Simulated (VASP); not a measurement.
# B (Fd-3m) in VASP: a series of runs

One crystal, B, is run at these levels: r2SCAN; tasks: relaxation of cell and atoms, single point.

Everything below comes from runs of VASP 6.6.1. Logs are shortened: lines on timing, memory, paths and dates and some standing lists are left out, and cuts for length are marked.

### Step 1. The structure

It takes space group Fd-3m (No. 227, cubic). Conventional cell: a = 3.996 Å, b = 3.996 Å, c = 3.996 Å, α = 90.00°, β = 90.00°, γ = 90.00°. B (site symmetry -43m) is surrounded by 4 B at 1.73 Å.

The cell was built by a generator and needn't be a form met in nature.

### Step 2. Relaxation of cell and atoms, r2SCAN

The input, POSCAR:

```
B
1.0
    0.0000000000      1.9980803089      1.9980803089
    1.9980803089      0.0000000000      1.9980803089
    1.9980803089      1.9980803089      0.0000000000
B
2
Direct
    0.5000000000      0.5000000000      0.5000000000
    0.7500000000      0.7500000000      0.7500000000
```

The input, INCAR.step1:

```
ALGO     = Normal         # electronic algorithm
EDIFF    = 1E-4           # SCF threshold, eV
ENCUT    = 600            # plane-wave cutoff, eV
GGA      = PE             # functional
ISMEAR   = 0              # smearing method
LASPH    = T              # aspherical terms in the spheres
LCHARG   = F              # write CHGCAR
LREAL    = F              # projectors in reciprocal space
LWAVE    = T              # write WAVECAR
NELM     = 60             # most SCF steps
PREC     = Accurate       # precision mode
SIGMA    = 0.1            # smearing width, eV
```

The input, INCAR.step2:

```
ALGO     = Normal         # electronic algorithm
EDIFF    = 1E-6           # SCF threshold, eV
EDIFFG   = -0.04          # ionic threshold
ENCUT    = 600            # plane-wave cutoff, eV
IBRION   = 2              # ionic algorithm
ISIF     = 3              # what is computed and relaxed
ISMEAR   = 0              # smearing method
ISTART   = 1            
LASPH    = T              # aspherical terms in the spheres
LCHARG   = F              # write CHGCAR
LMIXTAU  = T            
LREAL    = F              # projectors in reciprocal space
LWAVE    = F              # write WAVECAR
METAGGA  = R2SCAN         # meta-GGA
NELM     = 60             # most SCF steps
NSW      = 90             # ionic steps
PREC     = Accurate       # precision mode
SIGMA    = 0.1            # smearing width, eV
```

The input, KPOINTS:

```
k-points
0
Gamma
  8 8 8
```

Potentials or basis: VASP PAW PBE potentials, release 64 (B).

The run is started by

```sh
$ cat potpaw_PBE.64/B/POTCAR > POTCAR
$ cp INCAR.step1 INCAR
$ mpirun -np 1 vasp_std > vasp.out
$ cp INCAR.step2 INCAR
$ mpirun -np 1 vasp_std > vasp.out
```

OUTCAR:

```text
EDIFF = 1E-6
   EDIFFG = -0.04
   ENCUT = 600
   IBRION = 2
   ISIF = 3
   ISMEAR = 0
   ISTART = 1
   LASPH = T
   LREAL = F
   METAGGA = R2SCAN
   NELM = 60
   NSW = 90
   PREC = Accurate

 ion  position               nearest neighbor table
   1  0.500  0.500  0.500-   2 1.73   2 1.73   2 1.73   2 1.73
   2  0.750  0.750  0.750-   1 1.73   1 1.73   1 1.73   1 1.73

  LATTYP: Found a face centered cubic cell.
 ALAT       =     3.9961606178

  Lattice vectors:

 A1 = (   0.0000000000,   1.9980803089,   1.9980803089)
 A2 = (   1.9980803089,   0.0000000000,   1.9980803089)
 A3 = (   1.9980803089,   1.9980803089,   0.0000000000)

Analysis of symmetry for initial positions (statically):
=====================================================================
 Subroutine PRICEL returns:
 Original cell was already a primitive cell.

 Routine SETGRP: Setting up the symmetry group for a
 face centered cubic supercell.

 Subroutine GETGRP returns: Found 48 space group operations
 (whereof 24 operations were pure point group operations)
 out of a pool of 48 trial point group operations.

The static configuration has the point symmetry T_d .
 The point group associated with its full space group is O_h .

Analysis of symmetry for dynamics (positions and initial velocities):
=====================================================================
 Subroutine PRICEL returns:
 Original cell was already a primitive cell.

 Routine SETGRP: Setting up the symmetry group for a
 face centered cubic supercell.

 Subroutine GETGRP returns: Found 48 space group operations
 (whereof 24 operations were pure point group operations)
 out of a pool of 48 trial point group operations.

The dynamic configuration has the point symmetry T_d .
 The point group associated with its full space group is O_h .

 Subroutine INISYM returns: Found 48 space group operations
 (whereof 24 operations are pure point group operations),
 and found     1 'primitive' translations

----------------------------------------------------------------------------------------

                                     Primitive cell

  volume of cell :      15.9540

  direct lattice vectors                    reciprocal lattice vectors
     0.000000000  1.998080309  1.998080309    -0.250240192  0.250240192  0.250240192
     1.998080309  0.000000000  1.998080309     0.250240192 -0.250240192  0.250240192
     1.998080309  1.998080309  0.000000000     0.250240192  0.250240192 -0.250240192

  length of vectors
[... 99 lines left out ...]
   IALGO  =     38    algorithm
   IMIX   =      4    mixing-type and parameters
     AMIX     =   0.40;   BMIX     =  1.00
     AMIX_MAG =   1.60;   BMIX_MAG =  1.00
  volume/ion in A,a.u.               =       7.98        53.83
  Fermi-wavevector in a.u.,A,eV,Ry     =   1.181687  2.233064 18.998947  1.396383
  Thomas-Fermi vector in A             =   2.317955
   LORBIT       =      0    0 simple, 1 ext, 2 COOP (PROOUT), +10 PAW based schemes
   METAGGA = R2SCAN    functional components
   LHFCALC =     F    Hartree Fock is set to
   AEXX    =    0.0000 exact exchange contribution
   IVDW    =     0    specifies the selected vdW correction
   LEPSILON=     F    determine dielectric tensor
   LRPA    =     F    only Hartree local field effects (RPA)
 conjugate gradient relaxation of ions
 non-spin polarized calculation
 Gauss-broadening in eV      SIGMA  =   0.10
  energy-cutoff  :      600.00
  volume of cell :       15.95
 maximum number of plane-waves:       544
   NGX = 11   NGY = 11   NGZ = 11

--------------------------------------- Ionic step        1  -------------------------------------------

 number of electron       6.0000000 magnetization

 Free energy of the ion-electron system (eV)
  ---------------------------------------------------
  ext. energy  EPLUGINS =         0.00000000
  ---------------------------------------------------
  free energy    TOTEN  =       -12.68510304 eV

  energy without entropy =      -12.67943945  energy(sigma->0) =      -12.68227124

------------------------ aborting loop because EDIFF is reached ----------------------------------------

  FORCE on cell =-STRESS in cart. coord.  units (eV):
  Direction    XX          YY          ZZ          XY          YZ          ZX
  --------------------------------------------------------------------------------------
  -------------------------------------------------------------------------------------
  Total        0.8311530      0.8311530      0.8311530      0.0000000     -0.0000000      0.0000000
  in kB       83.4685284     83.4685284     83.4685284      0.0000000     -0.0000000      0.0000000
  external PRESSURE =      83.4685284 kB  Pullay stress =       0.0000000 kB
[... 59 lines left out ...]
--------------------------------------- Ionic step        3  -------------------------------------------

 number of electron       6.0000000 magnetization

 Free energy of the ion-electron system (eV)
  ---------------------------------------------------
  ext. energy  EPLUGINS =         0.00000000
  ---------------------------------------------------
  free energy    TOTEN  =       -12.70258746 eV

  energy without entropy =      -12.69729652  energy(sigma->0) =      -12.69994199

 E-fermi :   3.7026     XC(G=0): -11.8736

 val. band max:        3.6231332866   @ k =   0.3750   0.2500   0.0000
 cond. band min:       3.7523017912   @ k =  -0.3750   0.2500   0.1250
 fundamental gap:      0.1291685046
 Fermi energy:         3.7025791289

 k-point     1 :       0.0000    0.0000    0.0000
  band No.  band energies     occupation
      1     -10.0098      2.00000
      2       8.0574      0.00000
      3       8.0574      0.00000
      4       8.0575      0.00000
      5      12.3356      0.00000
      6      12.3356      0.00000
      7      12.3356      0.00000
[... 221 lines left out ...]
 k-point    24 :      -0.3750    0.2500    0.1250
  band No.  band energies     occupation
      1      -4.1315      2.00000
      2      -2.7632      2.00000
      3       2.5590      2.00000
      4       3.7523      0.48194
      5      14.2237      0.00000
      6      15.8842      0.00000
      7      19.7465      0.00000

 [... further k-points ...]

------------------------ aborting loop because EDIFF is reached ----------------------------------------

  FORCE on cell =-STRESS in cart. coord.  units (eV):
  Direction    XX          YY          ZZ          XY          YZ          ZX
  --------------------------------------------------------------------------------------
  -------------------------------------------------------------------------------------
  Total        0.0060480      0.0060480      0.0060480      0.0000000      0.0000000      0.0000000
  in kB        0.5820947      0.5820947      0.5820947      0.0000000      0.0000000      0.0000000
  external PRESSURE =       0.5820947 kB  Pullay stress =       0.0000000 kB
[... 17 lines left out ...]
  FREE ENERGIE OF THE ION-ELECTRON SYSTEM (eV)
  ---------------------------------------------------
  free  energy   TOTEN  =       -12.7025874589 eV

  energy  without entropy=      -12.6972965186  energy(sigma->0) =      -12.69994199

 reached required accuracy - stopping structural energy minimisation
```

OSZICAR.step1:

```text
N       E                     dE             d eps       ncg     rms          rms(c)
DAV:   1     0.304960198258E+01    0.30496E+01   -0.35049E+03   406   0.860E+02
DAV:   2    -0.116128146019E+02   -0.14662E+02   -0.14115E+02   588   0.105E+02
DAV:   3    -0.117261292328E+02   -0.11331E+00   -0.11233E+00   469   0.108E+01
DAV:   4    -0.117261883837E+02   -0.59151E-04   -0.59151E-04   637   0.237E-01
DAV:   5    -0.117261883919E+02   -0.81276E-08   -0.81251E-08   441   0.195E-03    0.310E+00
DAV:   6    -0.115672360394E+02    0.15895E+00   -0.95258E-02   455   0.233E+00    0.186E+00
DAV:   7    -0.115049556136E+02    0.62280E-01   -0.12863E-01   497   0.272E+00    0.256E-01
DAV:   8    -0.115053636156E+02   -0.40800E-03   -0.55726E-04   462   0.284E-01    0.275E-02
DAV:   9    -0.115053659832E+02   -0.23676E-05   -0.51189E-05   378   0.603E-02
   1 F= -.11505366E+02 E0= -.11502099E+02  d E =-.653351E-02
```

Run time: 37 s. Hardware: 1 thread of Intel Xeon Platinum 8559C (Emerald Rapids), shared host; peak memory 0.13 GiB.

Results:

```yaml
Free_energy: -12.7026 eV
Relaxed_volume: 8.32 Å³/atom
Relaxed_cell: a = 2.866 Å, b = 2.866 Å, c = 2.866 Å, α = 60.00°, β = 60.00°, γ = 60.00°
Space_group_after_relaxing_to_0.05_Å: Fd-3m (No. 227)
Energy_gained_by_relaxing: 8.7 meV/atom
Ionic_steps: 3
Pressure_after_relaxing: 0.1 GPa
Band_gap_on_the_k_mesh: none (metal or under the smearing width)
```

Step by step:
| step | energy change (eV) | largest force (eV/Å) | pressure (GPa) | volume (Å³) |
| --- | --- | --- | --- | --- |
| 1 | 0.0000 | 0.0000 | 8.35 | 15.95 |
| 2 | -0.0148 | 0.0000 | -3.00 | 16.93 |
| 3 | -0.0175 | 0.0000 | 0.06 | 16.65 |

Final structure:
```
B
1.0
     0.00000    2.02659    2.02659
     2.02659    0.00000    2.02659
     2.02659    2.02659    0.00000
B
2
Direct
  0.50000 0.50000 0.50000
  0.75000 0.75000 0.75000
```

Levels at points of the mesh, in eV from the Fermi level:
```tsv
k point	band 1	band 2	band 3	band 4	band 5	band 6	band 7
(0.00, 0.00, 0.00)	-13.71	4.35	4.35	4.35	8.63	8.63	8.63
(0.50, 0.00, 0.00)	-8.67	-7.37	1.84	1.84	10.80	10.80	12.52
(0.50, 0.50, 0.00)	-6.39	-6.39	-1.35	-1.35	7.63	7.63	19.52
```

Caveat: the PAW data sets were made with another functional, which shifts forces and pressure a little.

### Step 3. Single point, r2SCAN

This run uses another cell than the first one, of 7.62 Å³/atom, 0.955 times its volume.

The input, POSCAR:

```
B
1.0
    2.2130123495      0.0000000000      0.0000000000
   -1.1065061747      1.9165249135      0.0000000000
    0.0000000000      0.0000000000      3.5918362432
B
2
Direct
    0.3333333333      0.6666666667      0.2500000000
    0.6666666667      0.3333333333      0.7500000000
```

The input, INCAR.step1:

```
SYSTEM = B
ALGO = Normal ; EDIFF = 1E-4
ENCUT = 520 ; GGA = PE
ISMEAR = 0 ; LASPH = .True.
LCHARG = .False. ; LREAL = .False.
LWAVE = .True. ; NBANDS = 10
NELM = 100 ; PREC = Accurate
SIGMA = 0.1
```

The input, INCAR.step2:

```
SYSTEM = B
ALGO = Normal ; EDIFF = 1E-6
ENCUT = 520 ; ISIF = 2
ISMEAR = 0 ; ISTART = 1
LASPH = .True. ; LCHARG = .True.
LELF = .True. ; LMIXTAU = .True.
LREAL = .False. ; LVHAR = .True.
LWAVE = .False. ; METAGGA = R2SCAN
NBANDS = 10 ; NELM = 100
PREC = Accurate ; SIGMA = 0.1
```

The input, KPOINTS:

```
k-points
0
Gamma
  9 9 6
  0 0 0
```

Potentials or basis: VASP PAW PBE potentials, release 64 (B).

The run is started by

```sh
$ cat potpaw_PBE.64/B/POTCAR > POTCAR
$ cp INCAR.step1 INCAR
$ mpirun -np 1 vasp_std > vasp.out
$ cp INCAR.step2 INCAR
$ mpirun -np 1 vasp_std > vasp.out
```

It used 13 s of CPU time on 1 thread of Intel(R) Xeon(R) Platinum 8559C (Emerald Rapids), on a shared host, which was overloaded at the time.

Results (log left out):

* Free energy: -10.8379 eV
* Pressure: -38.4 GPa
* Band gap on the k mesh: none (metal or under the smearing width)

Stress tensor (GPa, compression positive):
```
-44.80   0.00   0.00
  0.00 -44.80   0.00
  0.00   0.00 -25.65
```

Levels at points of the mesh, in eV from the Fermi level:
```tsv
k point	band 1	band 2	band 3	band 4	band 5	band 6
(0.00, 0.00, 0.00)	-17.23	-8.12	-5.47	11.44	11.44	13.90
(0.00, 0.00, 0.50)	-14.66	-14.66	5.46	5.46	12.71	12.71
```

Caveat: the k mesh is coarse (spacing up to 0.36 Å⁻¹), so the values aren't converged; the pressure on the cell as given is tens of GPa; the PAW data sets were made with another functional, which shifts forces and pressure a little.
